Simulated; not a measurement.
Theory: DFT PBE, scalar-relativistic, plane waves, PAW. All cells share a 420 eV cutoff and Γ-centred k meshes spaced about 0.3 Å⁻¹ or finer (0.25 for metals, 2π included). These runs have no spin polarisation.

All energies are static (0 K, no zero-point motion).

Two relaxed structures of Nb₂MoN₃:

A.

```xyz
6
Lattice="2.9391 0.0000 0.0000 -1.4696 2.5453 0.0000 0.0000 0.0000 8.5749" Properties=species:S:1:pos:R:3 pbc="T T T"
Nb    0.0000    0.0000    5.7334
Nb    0.0000    0.0000    2.8415
Mo    0.0000    0.0000    0.0000
N     0.0000    1.6969    7.1816
N     0.0000    1.6969    1.3934
N     0.0000    1.6969    4.2875
```

B.

```xyz
12
Lattice="2.9157 0.0000 0.0000 -1.4579 2.5251 0.0000 0.0000 0.0000 17.2620" Properties=species:S:1:pos:R:3 pbc="T T T"
Nb    0.0000    1.6834    7.2111
Nb    1.4579    0.8417   10.0510
Nb    0.0000    1.6834    1.4199
Nb    1.4579    0.8417   15.8421
Mo    0.0000    1.6834    4.3155
Mo    1.4579    0.8417   12.9465
N     0.0000    0.0000    8.6310
N     1.4579    0.8417    5.6635
N     1.4579    0.8417    2.9675
N     0.0000    0.0000    0.0000
N     0.0000    1.6834   11.5985
N     0.0000    1.6834   14.2946
```

Task: Which is lower in energy, and by how much?

Result: A is lower, by 83 meV/atom. A has Nb and Mo ordered on tungsten carbide sites, space group P-6m2 (No. 187), 10.7 Å³/atom and no gap on its mesh; B has space group P6_3/mmc (No. 194), 10.6 Å³/atom and no gap. In A, Nb is surrounded by 6 N at 2.23 Å, 1 Mo at 2.84 Å and 7 Nb at 2.89–2.94 Å; Mo is surrounded by 6 N at 2.20 Å and 2 Nb at 2.84 Å; N on a site of symmetry 3m is surrounded by 3 Mo at 2.20 Å and 3 Nb at 2.23 Å; 1 more site not described. In B, Nb has 6 N at 2.20–2.29 Å, 1 Mo at 2.90 Å and 6 Nb at 2.92 Å; around Mo lie 6 N at 2.16 Å and 2 Nb at 2.90 Å; N on a site of symmetry -3m has 6 Nb at 2.20 Å; 1 more site not described. Both come from trial cells of a structure search, whose lowest cell (P-62m, 10.7 Å³/atom) lies 28 meV/atom below the lower of the two.

Trial moments fell under 0.15 μB along the way in P-6m2 and P6_3/mmc; another start might hold them. Cells relaxed within their symmetry can be saddle points. Some types were kept out of the candidates beforehand, so the set may lack a known form.

Cost: 5 of the runs behind this (PBE cell relaxation; inputs of 6 to 12 atoms) took 25 s to 2.2 min of wall time each (median 33 s), on one thread of Intel Xeon Platinum 8488C (Sapphire Rapids). Launch command: `dft run input.yaml --threads 1 --pin off --max-ram 2560MiB --backend cpu --events-out ev --progress --plain --runs-dir out`. The hosts were shared with other jobs. The program was a development build.
